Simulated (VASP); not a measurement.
GaAs:

```
Ga As
1.0
     5.45633    0.00000    0.00000
     0.00000    2.45426    2.07716
     0.00000   -2.45426    2.07716
Ga As
1 1
Direct
  0.00000 0.13801 0.13801
  0.00000 0.69430 0.69430
```

The cell was built by a generator and needn't be a form met in nature.

```yaml
Program: VASP 6.6.1
Task: relaxation of cell and atoms
Functional: PBE
Dispersion: D3(BJ)
Potentials_or_basis: VASP PAW PBE potentials, release 64 (Ga_d, As)
Cutoff: 600 eV
k_mesh: 5 × 8 × 8
Occupations: fermi-dirac, width 0.05 eV
Spin: no spin polarisation
```

At the start: pressure 37.4 GPa; volume 27.82 Å³/atom.

Question: Where does the relaxation end?

Answer: Over 39 steps the energy falls by 1916.3 meV/atom and the volume is 31.02 Å³/atom (+11.5 %); space group Amm2 (No. 38, to 0.05 Å).

The path:
```csv
step,energy change (eV),largest force (eV/Å),pressure (GPa),volume (Å³)
1,0.0000,12.6120,37.39,55.63
2,-0.4708,8.5607,3.12,114.79
3,-0.7681,7.9027,3.05,111.28
4,6.0815,0.2597,-22.11,152.56
5,-1.2334,0.1959,-7.57,124.48
6,-1.6016,0.9270,-5.38,119.71
7,-1.6826,1.8608,-3.69,116.54
8,-2.6124,1.9276,-3.26,98.21
9,0.3551,6.6955,52.81,52.81
10,-2.7503,3.1768,-1.81,91.50
11,-3.5234,2.0531,4.43,70.83
12,-3.4313,2.1737,7.33,67.44
13,-3.6325,0.1049,4.68,69.43
14,-3.7474,0.0508,1.02,72.93
15,-3.7621,0.1155,-1.16,75.85
16,-3.7646,0.1002,-0.47,74.98
17,-3.7646,0.1008,-0.58,75.10
18,-3.7730,0.1775,-0.52,74.71
19,-3.7811,0.4030,-0.32,73.53
20,-3.7867,0.2605,-0.25,72.90
21,-3.7907,0.0219,-0.11,71.92
22,-3.7907,0.0164,-0.02,71.78
23,-3.7940,0.0864,-0.20,71.73
24,-3.7964,0.2375,-0.49,71.61
25,-3.7985,0.1967,-0.53,71.34
26,-3.8034,0.0771,-0.66,70.55
27,-3.8069,0.1504,-0.92,68.94
28,-3.8118,0.1938,-0.57,67.79
29,-3.8161,0.2955,0.35,65.30
30,-3.8223,0.2237,0.37,64.38
31,-3.8315,0.0062,0.40,61.66
32,-3.8316,0.0074,0.42,61.50
33,-3.8321,0.0612,-0.17,62.07
34,-3.8323,0.0392,-0.01,61.89
35,-3.8324,0.0206,0.00,61.92
36,-3.8325,0.0132,0.00,61.98
37,-3.8325,0.0017,0.03,61.99
38,-3.8325,0.0011,0.04,61.99
39,-3.8325,0.0029,0.00,62.05
```

Final structure:
```cif
data_structure
_symmetry_space_group_name_H-M 'P 1'
_symmetry_Int_Tables_number 1
_cell_length_a 4.3414
_cell_length_b 4.0406
_cell_length_c 4.0406
_cell_angle_alpha 61.087
_cell_angle_beta 90.000
_cell_angle_gamma 90.000
_cell_volume 62.05
loop_
_atom_site_label
_atom_site_type_symbol
_atom_site_fract_x
_atom_site_fract_y
_atom_site_fract_z
_atom_site_occupancy
Ga1 Ga 0.00000 0.24821 0.24821 1
As1 As 0.00000 0.58410 0.58410 1
```

Time and hardware: the PBE+D3(BJ) cell relaxation behind this (2 atoms in its input) took 8.3 min of wall time on one MPI rank of Intel Xeon 6975P-C (Granite Rapids). Command: `mpirun -np 1 vasp_std > vasp.out`. The host was shared with other jobs.
